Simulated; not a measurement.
SrFI (Janus 2H monolayer) from LDA to hybrids

All numbers come from an electronic-structure code. No magnetic order. The prototype was imposed, so other structures may be more stable.

Structure: SrFI as a Janus 2H monolayer, at its r2SCAN minimum. In-plane lattice: a = 4.091 Å, b = 4.091 Å, γ = 120.0°; thickness between the outer nuclei 3.22 Å. Around Sr lie 3 F at 2.57 Å and 3 I at 3.24 Å; around F lie 3 Sr at 2.57 Å and 1 I at 3.22 Å; around I lie 1 F at 3.22 Å and 3 Sr at 3.24 Å.

Relaxed lattice by functional, symmetry kept:
```
functional   k mesh  a (Å)  thickness (Å)
       PBE  12×12×1  4.108           3.24
    r2SCAN    6×6×1  4.091           3.22
    PBEsol    6×6×1  4.033           3.20
       LDA    6×6×1  3.965           3.16
```

Gaps on the r2SCAN cell, each the least over its mesh and the special points:
```csv
level,k mesh,gap (eV),kind,edges,least direct gap (eV)
LDA,12×12×1,2.18,direct,Γ,2.18
PBE,12×12×1,2.32,direct,Γ,2.32
PBE+SOC,12×12×1,2.00,direct,Γ,2.00
r2SCAN,12×12×1,2.74,direct,Γ,2.74
HSE06,6×6×1,3.11,direct,Γ,3.11
PBE0,6×6×1,3.79,direct,Γ,3.79
LC-ωPBE,6×6×1 alone,7.05,direct,Γ,7.05
Hartree-Fock,6×6×1,6.51,direct,Γ,6.51
```
PBE: smearing of 0.02 eV; the others have fixed occupations.
Wave cutoffs: 420 eV, 500 eV (r2SCAN).
A mesh marked alone had no extra points solved.

The HSE06 gap is direct at Γ: 3.11 eV. Spin-orbit coupling changes the PBE gap by -0.319 eV, to 2.00 eV.

r2SCAN covers 53 % of the step from PBE to HSE06, while HSE06 needs about 8 times r2SCAN's rough cost (on a coarser mesh). Spin-orbit coupling moves the least or the direct gap by up to 0.32 eV, so it has to be included where a tenth of an eV counts. All these functionals give a gap of the same kind, direct.

Only the levels marked +SOC include spin-orbit coupling.

For some runs the program warns that the potential is rough where the density is thin, which bears on empty states near the vacuum.

Time and hardware: 12 timed runs behind this (inputs of 3 atoms) took 7.2 s to 4.2 min of wall time each (median 40 s), on 4 threads of Arm Neoverse V2. Among them: LDA single point, 7.2 s; PBEsol relaxation, 13 s; r2SCAN single point, 20 s; r2SCAN relaxation, 33 s; HSE06 single point, 2.9 min; LC-wPBE single point, 3.4 min. Launch command: `dft run input.yaml --threads 4 --pin off --max-ram 5529MiB --backend cpu --events-out ev --progress --plain --runs-dir out`. The times give a sense of scale, and aren't a controlled comparison. The hosts were shared, so the times are rough. The program was a development build.
